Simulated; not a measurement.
# RbCl: a single-point run

Wanted: a converged single-point run for RbCl, and a check of what comes out. The structure is shown as the input types it.

Program: an electronic-structure code. Level of theory: Kohn-Sham DFT, with the functional, basis and potentials that each input names (as first typed). These are calculated values, not measurements.

## (1) The starting structure

Symmetry: Pm-3m, No. 221, cubic system. The conventional cell has a = 3.886 Å, b = 3.886 Å, c = 3.886 Å, α = 90.00°, β = 90.00°, γ = 90.00°. Rb (site symmetry m-3m) is surrounded by 8 Cl at 3.37 Å. Cl (site symmetry m-3m) has 8 Rb at 3.37 Å in its first shell of neighbours.

As a file:

```
CELL_PARAMETERS angstrom
3.88639 0.00000 0.00000
0.00000 3.88639 0.00000
0.00000 0.00000 3.88639
ATOMIC_POSITIONS crystal
Rb 0.00000 0.00000 0.00000
Cl 0.50000 0.50000 0.50000
```

## (2) Input and run

File input.yaml:

```yaml
crystal:
  lattice:
    - [3.8863867448, 0.0, 0.0]
    - [0.0, 3.8863867448, 0.0]
    - [0.0, 0.0, 3.8863867448]
  atoms:
    - { symbol: Rb, position: [0.0, 0.0, 0.0] }
    - { symbol: Cl, position: [0.5, 0.5, 0.5] }
kpoints:
  mp_grid: { grid: [8, 8, 8] }
  band_path:
    path:
      - [0.0, 0.0, 0.0]
      - [0.0, 0.5, 0.0]
      - [0.5, 0.5, 0.0]
      - [0.0, 0.0, 0.0]
      - [0.5, 0.5, 0.5]
      - [0.0, 0.5, 0.0]
      - [0.5, 0.5, 0.5]
      - [0.5, 0.5, 0.0]
    npoints: 14
scf:
  occupations: { method: fermi_dirac, width: 0.02 }
  max_iter: 60
hamiltonian:
  xc: pbesol
  pseudopotentials: { kind: all_electron, lapw: { basis_error: 0.0005 } }
  hubbard: { sites: [{ species: Rb, l: p, u_eff: 40.0 }] }
output:
  forces: true
  stress: true
  eigenvalues: true
  populations: true
```

The run is started by

```bash
$ dft run input.yaml --threads 1 --pin off --max-ram 2048MiB --backend cpu --events-out ev --progress --plain --runs-dir out
```

**Question.** How will this run end, and is anything wrong with its input?

The run converged and reported no error. Convergence says nothing about whether the input makes sense.

The suspect setting: hamiltonian.hubbard.sites is [{species: Rb, l: p, u_eff: 40.0}]. A U of this value distorts the shell's occupations and the levels near the Fermi energy.

Run again and compare: delete hamiltonian.hubbard.sites.

Of two timed runs behind this (inputs of 2 atoms), the shorter took 12 s of wall time and the longer 14 s, on one thread of Arm Neoverse V1. The hosts were shared with other jobs. The program was a development build.
